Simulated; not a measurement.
# Structure optimisation: cobalt, simple cubic

Theory: DFT, PBEsol, plane waves (420 eV) with PAW, scalar-relativistic. (PAW data from PBE, frozen cores regenerated.)

k-point mesh 14×14×14, Fermi-Dirac smearing 0.1 eV, no spin polarisation. Cell and atoms relax.

Starting structure:

```yaml
crystal:
  lattice:
    - [2.286848805, 0.0, 0.0]
    - [0.0, 2.286848805, 0.0]
    - [0.0, 0.0, 2.286848805]
  atoms:
    - { symbol: Co, position: [0.0, 0.0, 0.0] }
hamiltonian:
  xc: pbesol
  pseudopotentials:
    kind: paw
    paw:
      Co: "pseudopotentials/Co.paw"
basis:
  ecutwfc: 420
  fft_grid_basis: typed
kpoints:
  mp_grid: { grid: [14, 14, 14], shift: [0, 0, 0] }
magnetization:
  spin_polarized: false
scf:
  occupations: { method: fermi_dirac, width: 0.1 }
relax:
  max_steps: 60
  f_tol: 0.01
  cell: {}
```

Question: What cell does the relaxation end in?

Answer: Pm-3m with a = 2.250 Å; 11.39 Å³ per atom against 11.96 at the start (-4.8 %).

Question: How much energy does the relaxation gain?

Answer: 16.9 meV per atom.

Path of the relaxation (the plane waves are chosen anew near the end, which can shift the energy a little):

| step | E − E(final) (meV/atom) | V (Å³/atom) | P (GPa) | max force (eV/Å) |
| --- | --- | --- | --- | --- |
| 0 | 16.95 | 11.959 | -9.08 | 0.000 |
| 1 | 3.61 | 11.654 | -4.52 | 0.000 |
| 2 | -0.43 | 11.366 | 0.44 | 0.000 |
| 3 | -0.44 | 11.391 | -0.02 | 0.000 |
| 4 | 0.00 | 11.391 | -0.05 | 0.000 |
| 5 | 0.00 | 11.388 | 0.00 | 0.000 |
| 6 | 0.00 | 11.388 | 0.00 | 0.000 |

Spin polarisation is off here; a magnetic state may lie lower.

The PBEsol relaxation behind this took 4.1 s of wall time on 2 threads (processor not recorded). The program was a development build.
